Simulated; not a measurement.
Notes on SbTeAu

```
Te Au Sb
1.0
     6.92895    0.00000    0.00000
     0.00000    7.22380    0.00000
    -1.92504    0.00000    6.59894
Te Au Sb
4 4 4
Direct
  0.67200 0.13010 0.99100
  0.32800 0.63010 0.50900
  0.32800 0.86990 0.00900
  0.67200 0.36990 0.49100
  0.46540 0.13950 0.23700
  0.53460 0.63950 0.26300
  0.53460 0.86050 0.76300
  0.46540 0.36050 0.73700
  0.17580 0.08570 0.38920
  0.82420 0.58570 0.11080
  0.82420 0.91430 0.61080
  0.17580 0.41430 0.88920
```

Single point with PBE, no spin polarisation. Cutoff 420 eV, PAW datasets, 4×4×4 Γ-centred k mesh, methfessel-paxton filling (width 0.0113 eV).

Is there a gap?

It is a metal, with about 9.9 states/eV a cell as the mean within 0.25 eV of the Fermi level, mostly Sb p (66 %) and Te p (18 %).

Which atom feels the largest force, and which way?

The largest is on Te1 (and as large on other atoms): 4.32 eV/Å, components (4.00, 1.34, 0.90). It makes 124° with the line to a nearest neighbour, Au5 at 2.50 Å.

Is it stable against the elements?

0.57 eV an atom against the elements' usual phases (free molecules for gases, crystals otherwise, with no correction for O₂ or N₂), so at this geometry it isn't bound against them. Relaxing would lower it.

What does the stress say?

The pressure is 14.5 GPa (compression positive), so with the atoms held at these fractions the cell would first expand; the forces are large, so a full relaxation may end otherwise. The principal stresses 8.0, 12.3, 23.2 GPa differ, so its shape would change too.

Origin: a known structure type with other elements, at an estimated volume, so it need not be a known compound. Caveats: atoms or cell far from equilibrium.

Cost: the run behind this (12 atoms in its input) needed 6.3 min of wall time on one thread (processor not recorded). The program was a development build.
